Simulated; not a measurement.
Al started on a Y site in rocksalt YN, 64 atoms, charge 0

All numbers come from an electronic-structure code (PAW, plane waves, no spin–orbit coupling) at the single k point (¼, ¼, ¼) without its symmetry partners. The atoms were relaxed with PBEsol in a fixed cell; other functionals are single points on those atoms unless said otherwise. The valence top and gap of the host come from its small cell on a dense mesh, with the band extrema sought between the mesh points, lined up by the mean potential, PBEsol gap 0.07 eV, HSE06 gap 1.05 eV, r²SCAN gap 0.54 eV.

Cell: a = 9.713 Å, b = 9.713 Å, c = 9.713 Å, α = 90.00°, β = 90.00°, γ = 90.00°.

Nearest atoms after relaxation, from the placed atom (for vacancies from the middle of the vacant sites): N at 1.99 Å, N at 1.99 Å, N at 1.99 Å, N at 2.86 Å, N at 2.86 Å, N at 2.86 Å, Y at 3.08 Å, Y at 3.08 Å.

Chemical potentials μ are those of reference phases of the elements at zero temperature by the same functional (the usual solids, diamond for C, grey Sn, and the molecules H2, N2, O2, F2, Cl2, Br2 and S8).

| functional | E(defect) − E(host) − Σ nμ + q·E_VBM (eV) | monopole (eV) | alignment (eV) | formation energy at E_F = VBM (eV) | moment (μB) | wall time, shared host |
| --- | --- | --- | --- | --- | --- | --- |
| PBEsol | 2.97 | 0.00 | 0.00 | 2.97 | 0 (no spin) | 51 s on NVIDIA H100 (relaxation) |

(1) Estimate the formation energy and moment that HSE06 gives on these atoms.

All elements are taken at their own reference at once; growth conditions shift these energies, within the limits that competing phases set.

One k point and a cell of this size can leave errors of several tenths of an eV in such numbers.

Results:

(1) 2.99 eV at E_F = VBM, moment 0 (no spin). r²SCAN gives 3.00 eV.
